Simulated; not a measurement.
## Stiffness of LaBi from strained cells

```yaml
crystal:
  lattice:
    - [0.00000, 3.32976, 3.32976]
    - [3.32976, 0.00000, 3.32976]
    - [3.32976, 3.32976, 0.00000]
  atoms:
    - { symbol: La, position: [0.00000, 0.00000, 0.00000] }
    - { symbol: Bi, position: [0.50000, 0.50000, 0.50000] }
```

Atoms are numbered in the order listed.

The conventional cell has a = 6.660 Å, b = 6.660 Å, c = 6.660 Å, α = 90.00°, β = 90.00°, γ = 90.00°. La (atom 1) has 6 Bi at 3.33 Å as nearest neighbours. Around Bi (atom 2) lie 6 La at 3.33 Å.

The cell was built from the rocksalt type and relaxed in the same program, and has space group Fm-3m; it needn't be a known or the stable phase.

No spin–orbit coupling, which matters for the heavy atoms here.

All numbers below come from DFT, PBE, all-electron LAPW, scalar-relativistic.

Numerical set-up: a Γ-centred 11×11×11 k mesh, Fermi–Dirac smearing of 0.05 eV, basis error target 1 meV/atom, no spin polarisation.

The unstrained cell is at 0.04 GPa. Large strains and very small stresses are left out. Each strain is applied once, with fractional coordinates held (clamped ions), and σ below is the change of stress, positive in tension. One finite strain gives stress–strain coefficients at this pressure with an error of the order of the strain times third-order constants, a few per cent for each per cent of strain. In a metal the k mesh adds noise of tens of per cent to soft shears.

Task: With xy engineering shear strain of -2 %, the run gives σxy = -0.32 GPa and γxy = 2εxy = -0.0200. Which stiffness follows?

Result: C44 (clamped ions) = σxy/γxy = 16 GPa.

Of two timed runs behind this (inputs of 2 atoms), the shorter needed 16 s of wall time and the longer 85 s, on one thread of Intel Xeon 6975P-C (Granite Rapids), where recorded. Some hosts were shared, and the program was a development build.
